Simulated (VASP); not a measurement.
# CuO: single point with PBE

The system is CuO.

```xyz
2
Lattice="0.0000 2.3273 2.3273 2.3273 0.0000 2.3273 2.3273 2.3273 0.0000" Properties=species:S:1:pos:R:3 pbc="T T T"
Cu    0.0035    0.0118    0.0065
O     1.1878    1.1898    1.1175
```

The cell comes from a database or a generator and needn't be the stable form of this composition.

The cell isn't the ideal one: atoms moved at random, drawn with an rms of 0.05 Å.

```yaml
Program: VASP 6.6.1
Task: single point
Functional: PBE
Potentials_or_basis: VASP PAW PBE potentials, release 64 (Cu, O)
Cutoff: 520 eV
k_mesh: 10 × 10 × 10
Occupations: fermi-dirac, width 0.05 eV
Spin: no spin polarisation
Further_INCAR_settings: ALGO = Normal; EDIFF = 1e-07; NBANDS = 16
```

```yaml
Pressure: -8.9 GPa
Largest_force: 0.169 eV/Å
Band_gap_on_the_k_mesh: none (metal or under the smearing width)
```

Forces on the atoms (eV/Å):
```
Cu   0.071  0.063 -0.139
O   -0.071 -0.063  0.139
```

Stress tensor (GPa, compression positive):
```
-8.91  0.65 -0.37
 0.65 -8.91 -0.39
-0.37 -0.39 -8.93
```

Levels at points of the mesh, in eV from the Fermi level:
```
           k point  band 5  band 6  band 7  band 8  band 9  band 10  band 11  band 12  band 13  band 14
(0.00, 0.00, 0.00)   -1.84   -1.83    0.65    0.67    0.75     0.97    13.84    13.85    13.90    20.25
(0.50, 0.00, 0.00)   -1.76   -1.70   -1.60    0.04    0.11     5.81     7.58    13.30    13.66    17.34
(0.00, 0.50, 0.00)   -1.77   -1.70   -1.61    0.02    0.10     5.82     7.59    13.29    13.69    17.33
(0.00, 0.00, 0.50)   -1.78   -1.74   -1.73   -0.16   -0.10     5.85     7.72    13.46    13.69    17.23
(0.50, 0.50, 0.50)   -1.79   -1.71   -1.67   -0.08    0.02     5.83     7.64    13.31    13.76    17.28
(0.50, 0.50, 0.00)   -2.04   -1.65   -1.27   -1.11   -0.93     5.78     9.21    11.36    14.06    14.21
(0.00, 0.50, 0.50)   -2.04   -1.65   -1.27   -1.06   -0.98     5.78     9.21    11.34    14.11    14.19
(0.50, 0.00, 0.50)   -2.04   -1.65   -1.27   -1.05   -0.98     5.78     9.21    11.34    14.11    14.18
```

Wall time 68 s on 1 thread of Intel(R) Xeon(R) 6975P-C (Granite Rapids) (shared host), peak memory 0.3 GiB.

Caveat: an odd number of electrons without spin polarisation forces a metal; a magnetic or distorted state may lie lower; the run has no spin polarisation; semilocal functionals often make such compounds metallic where correlation or magnetic order opens a gap, which also shifts bond lengths.
